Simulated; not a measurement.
## Structure search: one Cd5O2 candidate

Computed with DFT PBE, scalar-relativistic, plane waves, PAW. Cutoff 420 eV, Gaussian smearing, Γ-centred meshes. Cell and atoms relax first on a coarse mesh, the cell is then made exact in the group found at 0.06 to 0.08 Å, and last on a converged mesh; the steps can't lower the symmetry of their start. No spin polarisation.

This trial cell of Cd5O2 was written down by chemical analogy (R-3m, No. 166). Its size is a guess.

```yaml
crystal:
  lattice:
    - [1.62500, 0.93819, 14.40000]
    - [-1.62500, 0.93819, 14.40000]
    - [0.00000, -1.87639, 14.40000]
  atoms:
    - { symbol: Cd, position: [0.60000, 0.60000, 0.60000] }
    - { symbol: Cd, position: [0.20000, 0.20000, 0.20000] }
    - { symbol: Cd, position: [0.80000, 0.80000, 0.80000] }
    - { symbol: Cd, position: [0.40000, 0.40000, 0.40000] }
    - { symbol: Cd, position: [0.00000, 0.00000, 0.00000] }
    - { symbol: O, position: [0.90000, 0.90000, 0.90000] }
    - { symbol: O, position: [0.10000, 0.10000, 0.10000] }
```

Energies over the elements count from the elements' standard structures at the same level (O₂ as a molecule), with no fitted energy shifts.

Question: Describe the relaxed structure.

Answer: The symmetry stays R-3m (No. 166). The volume per atom shrinks by 5.5 %, from 18.8 to 17.8 Å³. The shortest distance goes from 2.37 Å (Cd–O) to 2.40 Å (Cd–O). The ratio c/a of the conventional cell changes by a factor of 0.86. Conventional cell: a = 3.350 Å, c = 38.414 Å. Around Cd on a site of symmetry 3m lie 3 O at 2.40 Å, 3 Cd at 3.06 Å and 9 Cd at 3.35–3.45 Å; Cd on a second site of symmetry 3m has 3 O at 2.41 Å, 3 Cd at 3.04 Å and 9 Cd at 3.35–3.45 Å; Cd on a site of symmetry -3m is surrounded by 6 Cd at 3.06 Å, 6 Cd at 3.35 Å and 2 O at 3.79 Å; O is surrounded by 6 Cd at 2.40–2.41 Å, 6 O at 3.35 Å and 2 Cd at 3.79 Å.

Space group R-3m:H (No. 166). a = 3.350 Å, b = 3.350 Å, c = 38.414 Å, α = 90.00°, β = 90.00°, γ = 120.00°
```
atom  site  symmetry       x       y       z
  Cd    6c        3m  0.6667  0.3333  0.9383
  Cd    6c        3m  0.3333  0.6667  0.8639
  Cd    3a       -3m  0.0000  0.0000  0.0000
   O    6c        3m  0.0000  0.0000  0.9014
```

Question: How does it come out in energy, and is it a metal?

Answer: The energy over the elements is −0.49 eV/atom and the gap on the 12×12×12 mesh of the 7-atom cell is 0 eV (a metal).

The last run used Gaussian smearing of 0.10 eV. Symmetry constrained the relaxation, so the result can be a saddle point. Another cell of the same search, in P-3m1, lies 34 meV/atom lower, so this cell isn't the stable form at this level.

Wall-clock times with 7 atoms in the input, where recorded: PBE single point (2 runs), 24 to 25 s each; PBE cell relaxation (3 runs), 52 s to 3.3 min each. They ran on one thread of Intel Xeon 6975P-C (Granite Rapids). Launch command: `dft run input.yaml --threads 1 --pin off --max-ram 2560MiB --backend cpu --events-out ev --progress --plain --runs-dir out`. Each time covers all that its run computed. The hosts were shared with other jobs. The program was a development build.
